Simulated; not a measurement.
How an unstable Na2Ru structure lowers its energy

The calculation used DFT PBE, scalar-relativistic, plane waves, PAW. All cells share a 420 eV cutoff and Γ-centred k meshes spaced at most 0.3 Å⁻¹ (0.19 for metals, 2π included).

The start was the Cu2Sb type (P4/nmm, No. 129), relaxed within its symmetry. A cell of 6 atoms (1 times the primitive one) was then disturbed at random, relaxed without symmetry and relaxed once more on a fine mesh. The k mesh leaves about 4 meV/atom of noise in metals.

Before:

Space group P4/nmm:1 (No. 129). a = 3.484 Å, b = 3.484 Å, c = 11.933 Å, α = 90.00°, β = 90.00°, γ = 90.00°
| atom | site | symmetry | x | y | z |
| --- | --- | --- | --- | --- | --- |
| Na | 2a | -4m2 | 0.0000 | 0.0000 | 0.0000 |
| Na | 2c | 4mm | 0.0000 | 0.5000 | 0.2853 |
| Ru | 2c | 4mm | 0.0000 | 0.5000 | 0.5324 |

After:

Space group Pmmn:1 (No. 59). a = 2.879 Å, b = 3.591 Å, c = 14.559 Å, α = 90.00°, β = 90.00°, γ = 90.00°
| atom | site | symmetry | x | y | z |
| --- | --- | --- | --- | --- | --- |
| Na | 2a | mm2 | 0.0000 | 0.0000 | 0.6041 |
| Na | 2a | mm2 | 0.0000 | 0.0000 | 0.1827 |
| Ru | 2a | mm2 | 0.0000 | 0.0000 | 0.9658 |

Problem. Is this a distortion of the same structure or a reconstruction, and what lowers the energy?

Solution. A distortion: the Na–Ru network is kept, and P4/nmm (No. 129) becomes Pmmn (No. 59). Each Na has on average 4 Na contacts in place of 2, longer on average (2.46 → 3.24 Å); each Ru has on average 6 Ru contacts in place of 4, longer on average (2.58 → 2.63 Å).

Problem. What does it gain?

Solution. 429 meV/atom, with the volume going from 24.14 to 25.09 Å³/atom. Against the elements the energy goes from 0.77 to 0.35 eV/atom, so the compound stays hypothetical.

Cost: 4 runs of about 19 core-minutes in all, on Intel Xeon 6975P-C (Granite Rapids) (shared hosts).